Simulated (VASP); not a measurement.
Set up this calculation in VASP 6.6.1, as the native input.

| Item | Value |
| --- | --- |
| Task | relaxation of the atoms |
| Functional | PBEsol |
| Potentials or basis | VASP PAW PBE potentials, release 64 (F) |
| Cutoff | 520 eV |
| k mesh | 1 × 1 × 1 |
| Occupations | gaussian, width 0.02 eV |
| Spin | no spin polarisation |
| Further INCAR settings | ALGO = Normal; EDIFF = 1e-07; ISYM = 0; IBRION = 2; EDIFFG = -0.005; NSW = 90 |

The structure of F2 lies in POSCAR:

```
F
1.0
   10.0000000000      0.0000000000      0.0000000000
    0.0000000000     10.5000000000      0.0000000000
    0.0000000000      0.0000000000     11.0000000000
F
2
Direct
    0.5000000000      0.5000000000      0.4359090900
    0.5000000000      0.5000000000      0.5640909100
```

One way to write it, as run:

INCAR

```
ALGO     = Normal         # electronic algorithm
EDIFF    = 1E-7           # SCF threshold, eV
EDIFFG   = -0.005         # ionic threshold
ENCUT    = 520            # plane-wave cutoff, eV
GGA      = PS             # functional
IBRION   = 2              # ionic algorithm
ISIF     = 2              # what is computed and relaxed
ISMEAR   = 0              # smearing method
ISYM     = 0            
LASPH    = True           # aspherical terms in the spheres
LCHARG   = False          # write CHGCAR
LREAL    = False          # projectors in reciprocal space
LWAVE    = False          # write WAVECAR
NELM     = 100            # most SCF steps
NSW      = 90             # ionic steps
PREC     = Accurate       # precision mode
SIGMA    = 0.02           # smearing width, eV
```

KPOINTS

```
k-points
0
Gamma
  1 1 1
```

Potentials or basis: VASP PAW PBE potentials, release 64 (F).

Launch:

```bash
$ cat potpaw_PBE.64/F/POTCAR > POTCAR
$ mpirun -np 1 vasp_std > vasp.out
```

It gave:

- Energy gained by relaxing: 0.0 meV/atom
- Ionic steps: 3
- Gap between the frontier levels: 3.51 eV

Wall time 110 s on 1 thread of Intel(R) Xeon(R) 6975P-C (Granite Rapids) (shared host), peak memory 1 GiB.
